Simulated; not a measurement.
This is a relaxation of cell and atoms with a PAW code on an ordered 8-atom cell of In₃BAs₄ on the zincblende lattice (P-4m2); the level of theory is r2SCAN. It starts from the PBE minimum.

```yaml
crystal:
  lattice:
    - [4.0788735284, 0.0, 0.0]
    - [0.0, 4.0788735284, 0.0]
    - [0.0, 0.0, 12.0955253589]
  atoms:
    - { symbol: B, position: [0.0, 0.0, 0.0] }
    - { symbol: As, position: [0.0, 0.5, 0.088009196] }
    - { symbol: In, position: [0.5, 0.5, 0.2267632532] }
    - { symbol: As, position: [0.5, 0.0, 0.3631504505] }
    - { symbol: In, position: [0.0, 0.0, 0.5] }
    - { symbol: As, position: [0.0, 0.5, 0.6368495495] }
    - { symbol: In, position: [0.5, 0.5, 0.7732367468] }
    - { symbol: As, position: [0.5, 0.0, 0.911990804] }
kpoints:
  mp_grid: { grid: [6, 6, 2] }
hamiltonian:
  xc: r2scan
scf:
  occupations: { method: fermi_dirac, width: 0.02 }
relax:
  f_tol: 0.005
  cell: {}
```

The trajectory has 6 recorded frames, each with positions in Å and forces in eV/Å. Some frames, the last among them, repeat a geometry solved again on a basis re-selected at its cell; pressure is positive in compression.

Step 1: energy 0.0 meV/atom from step 1, largest force component 0.240 eV/Å, pressure -1.96 GPa
```xyz
8
Lattice="4.0789 0.0000 0.0000 0.0000 4.0789 0.0000 0.0000 0.0000 12.0955" Properties=species:S:1:pos:R:3:forces:R:3 pbc="T T T"
B     0.0000    0.0000    0.0000    0.0000    0.0000    0.0000
As    0.0000    2.0394    1.0645    0.0000    0.0000    0.2400
In    2.0394    2.0394    2.7428    0.0000    0.0000    0.0161
As    2.0394    0.0000    4.3925    0.0000    0.0000    0.0088
In    0.0000    0.0000    6.0478    0.0000    0.0000    0.0000
As    0.0000    2.0394    7.7030    0.0000    0.0000   -0.0088
In    2.0394    2.0394    9.3527    0.0000    0.0000   -0.0161
As    2.0394    0.0000   11.0310    0.0000    0.0000   -0.2400
```

Step 2: energy -1.3 meV/atom from step 1, largest force component 0.424 eV/Å, pressure +1.43 GPa
```xyz
8
Lattice="4.0114 0.0000 0.0000 0.0000 4.0114 0.0000 0.0000 0.0000 11.9252" Properties=species:S:1:pos:R:3:forces:R:3 pbc="T T T"
B     0.0000    0.0000    0.0000    0.0000    0.0000    0.0000
As    0.0000    2.0057    1.1130    0.0000    0.0000   -0.4236
In    2.0057    2.0057    2.7465    0.0000    0.0000   -0.0416
As    2.0057    0.0000    4.3534    0.0000    0.0000   -0.0106
In    0.0000    0.0000    5.9626    0.0000    0.0000    0.0000
As    0.0000    2.0057    7.5718    0.0000    0.0000    0.0106
In    2.0057    2.0057    9.1787    0.0000    0.0000    0.0416
As    2.0057    0.0000   10.8123    0.0000    0.0000    0.4236
```

Step 3: energy -5.3 meV/atom from step 1, largest force component 0.088 eV/Å, pressure +0.10 GPa
```xyz
8
Lattice="4.0371 0.0000 0.0000 0.0000 4.0371 0.0000 0.0000 0.0000 11.9590" Properties=species:S:1:pos:R:3:forces:R:3 pbc="T T T"
B     0.0000    0.0000    0.0000    0.0000    0.0000    0.0000
As    0.0000    2.0186    1.0629    0.0000    0.0000    0.0882
In    2.0186    2.0186    2.7176    0.0000    0.0000    0.0228
As    2.0186    0.0000    4.3467    0.0000    0.0000    0.0008
In    0.0000    0.0000    5.9795    0.0000    0.0000    0.0000
As    0.0000    2.0186    7.6124    0.0000    0.0000   -0.0008
In    2.0186    2.0186    9.2415    0.0000    0.0000   -0.0228
As    2.0186    0.0000   10.8962    0.0000    0.0000   -0.0882
```

Step 4: energy -5.5 meV/atom from step 1, largest force component 0.007 eV/Å, pressure +0.01 GPa
```xyz
8
Lattice="4.0385 0.0000 0.0000 0.0000 4.0385 0.0000 0.0000 0.0000 11.9738" Properties=species:S:1:pos:R:3:forces:R:3 pbc="T T T"
B     0.0000    0.0000    0.0000    0.0000    0.0000    0.0000
As    0.0000    2.0193    1.0749    0.0000    0.0000    0.0073
In    2.0193    2.0193    2.7292    0.0000    0.0000    0.0020
As    2.0193    0.0000    4.3562    0.0000    0.0000    0.0002
In    0.0000    0.0000    5.9869    0.0000    0.0000    0.0000
As    0.0000    2.0193    7.6177    0.0000    0.0000   -0.0002
In    2.0193    2.0193    9.2446    0.0000    0.0000   -0.0020
As    2.0193    0.0000   10.8989    0.0000    0.0000   -0.0073
```

Step 5: energy -5.5 meV/atom from step 1, largest force component 0.001 eV/Å, pressure 0.00 GPa
```xyz
8
Lattice="4.0373 0.0000 0.0000 0.0000 4.0373 0.0000 0.0000 0.0000 11.9833" Properties=species:S:1:pos:R:3:forces:R:3 pbc="T T T"
B     0.0000    0.0000    0.0000    0.0000    0.0000    0.0000
As    0.0000    2.0186    1.0768    0.0000    0.0000   -0.0006
In    2.0186    2.0186    2.7321    0.0000    0.0000    0.0010
As    2.0186    0.0000    4.3600    0.0000    0.0000   -0.0001
In    0.0000    0.0000    5.9917    0.0000    0.0000    0.0000
As    0.0000    2.0186    7.6233    0.0000    0.0000    0.0001
In    2.0186    2.0186    9.2512    0.0000    0.0000   -0.0010
As    2.0186    0.0000   10.9065    0.0000    0.0000    0.0006
```

Step 6: energy -5.4 meV/atom from step 1, largest force component 0.001 eV/Å, pressure -0.01 GPa
```xyz
8
Lattice="4.0373 0.0000 0.0000 0.0000 4.0373 0.0000 0.0000 0.0000 11.9833" Properties=species:S:1:pos:R:3:forces:R:3 pbc="T T T"
B     0.0000    0.0000    0.0000    0.0000    0.0000    0.0000
As    0.0000    2.0186    1.0768    0.0000    0.0000   -0.0006
In    2.0186    2.0186    2.7321    0.0000    0.0000    0.0010
As    2.0186    0.0000    4.3600    0.0000    0.0000   -0.0001
In    0.0000    0.0000    5.9917    0.0000    0.0000    0.0000
As    0.0000    2.0186    7.6233    0.0000    0.0000    0.0001
In    2.0186    2.0186    9.2512    0.0000    0.0000   -0.0010
As    2.0186    0.0000   10.9065    0.0000    0.0000    0.0006
```

The walk took 5 steps, besides SCFs solved again on a fresh basis, and changed the volume by -2.9 %. The last SCF, on a fresh basis, lies 5.4 meV an atom below the first. At the end: it is tetragonal, P-4m2 (No. 115); a = 4.037 Å, c = 11.983 Å in the conventional setting, 24.42 Å³ an atom. Around B lie 4 As at 2.29 Å; around As lie 2 B at 2.29 Å and 2 In at 2.61 Å; around In lie 4 As at 2.59–2.61 Å; around As lie 4 In at 2.59–2.60 Å; around In lie 4 As at 2.60 Å.

Command: `dft run input.yaml --threads 4 --pin off --max-ram 6451MiB --backend cpu --events-out ev --progress --plain --runs-dir out`.

Question: What wall time did it need on 4 threads of Arm Neoverse V1, on a shared host, load about 1.5 per core, and how much host memory at the peak?

Answer: About 59 s, with a peak of 0.95 GiB.

All values are calculated for a non-magnetic cell, which may be hypothetical.
